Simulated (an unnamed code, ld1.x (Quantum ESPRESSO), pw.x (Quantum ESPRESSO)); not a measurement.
What a changed setting does to a pw.x run (fcc Ti)

Potential: norm-conserving Troullier–Martins (Kleinman–Bylander form), ld1.x (Quantum ESPRESSO) 7.5, PBE; core [Ar], reference 3d2 4s2 4p0; waves: 4s (bound): rc 2.75 bohr; 4p (bound, empty): rc 2.90 bohr; 3d (bound): rc 2.90 bohr; local part: all-electron potential smoothed inside 2.20 bohr (lloc = -2); core correction: a·sin(br)/r model core inside 1.45 bohr.

The reference run (k-mesh 14³, cutoffs 50/200 Ry, Fermi–Dirac 0.01 Ry, mixing_beta 0.4, conv_thr 1e-9, no spin) gives 0.89 GPa at 17.482 Å³/atom, where all-electron LAPW gives -0.10 GPa. This run, with its own iteration cap, changes k-mesh points per axis to 1, a wrong or extreme entry chosen on purpose.

```
&control
  calculation='scf', prefix='x', pseudo_dir='./', outdir='./tmp', tstress=.true., disk_io='none'
/
&system
  ibrav=0, nat=1, ntyp=1, ecutwfc=50, ecutrho=200, nbnd=9,
  occupations='smearing', smearing='fd', degauss=0.01
/
&electrons
  conv_thr=1e-09, mixing_beta=0.4, electron_maxstep=70
/
ATOMIC_SPECIES
Ti 1.0 Ti.UPF
CELL_PARAMETERS angstrom
  0.00000000 2.05993590 2.05993590
  2.05993590 0.00000000 2.05993590
  2.05993590 2.05993590 0.00000000
ATOMIC_POSITIONS crystal
Ti 0.0000 0.0000 0.0000
K_POINTS automatic
1 1 1 0 0 0
```

```bash
pw.x < Ti.scf.in > Ti.scf.out
```

**Question.** How does the run end?

**Answer.** It converges in 8 iterations; the free energy moves by -4.80 eV/atom and the pressure by +7.42 GPa. The result is not a property of the crystal.

```
Message from routine setup:
     using ibrav=0 with symmetry is DISCOURAGED, use correct ibrav instead
     lattice parameter (alat)  =       5.5051  a.u.
     unit-cell volume          =     117.9744 (a.u.)^3
     number of electrons       =         4.00
     number of Kohn-Sham states=            9
     kinetic-energy cutoff     =      50.0000  Ry
     charge density cutoff     =     200.0000  Ry
     scf convergence threshold =      1.0E-09
     Exchange-correlation= PBE
     number of k points=     1  Fermi-Dirac smearing, width (Ry)=  0.0100
     iteration #  1     ecut=    50.00 Ry     beta= 0.40
     total energy              =     -13.38569623 Ry
     estimated scf accuracy    <       0.02273876 Ry
     iteration #  2     ecut=    50.00 Ry     beta= 0.40
     total energy              =     -13.38629140 Ry
     estimated scf accuracy    <       0.00780946 Ry
     iteration #  3     ecut=    50.00 Ry     beta= 0.40
     total energy              =     -13.38664596 Ry
     estimated scf accuracy    <       0.00008603 Ry
     iteration #  4     ecut=    50.00 Ry     beta= 0.40
     total energy              =     -13.38665474 Ry
     estimated scf accuracy    <       0.00002866 Ry
     iteration #  5     ecut=    50.00 Ry     beta= 0.40
     total energy              =     -13.38665701 Ry
     estimated scf accuracy    <       0.00000022 Ry
     iteration #  6     ecut=    50.00 Ry     beta= 0.40
     total energy              =     -13.38665686 Ry
     estimated scf accuracy    <       0.00000026 Ry
     iteration #  7     ecut=    50.00 Ry     beta= 0.40
     total energy              =     -13.38665688 Ry
     estimated scf accuracy    <          1.1E-09 Ry
     iteration #  8     ecut=    50.00 Ry     beta= 0.40
     the Fermi energy is     9.1806 ev
!    total energy              =     -13.38665688 Ry
     estimated scf accuracy    <          7.8E-10 Ry
     smearing contrib. (-TS)   =      -0.03819139 Ry
     The total energy is F=E-TS. E is the sum of the following terms:
     one-electron contribution =       5.25287762 Ry
     hartree contribution      =       0.16938468 Ry
     xc contribution           =      -9.34828104 Ry
     ewald contribution        =      -9.42244675 Ry
     convergence has been achieved in   8 iterations
          total   stress  (Ry/bohr**3)                   (kbar)     P=       83.05
     Message from routine punch:
     Nothing written, as per user request (disk_io='none')
```

The run took about 0.3 s on one core of a shared host (Neoverse-V1, 32 threads, 247 GiB, load 25).
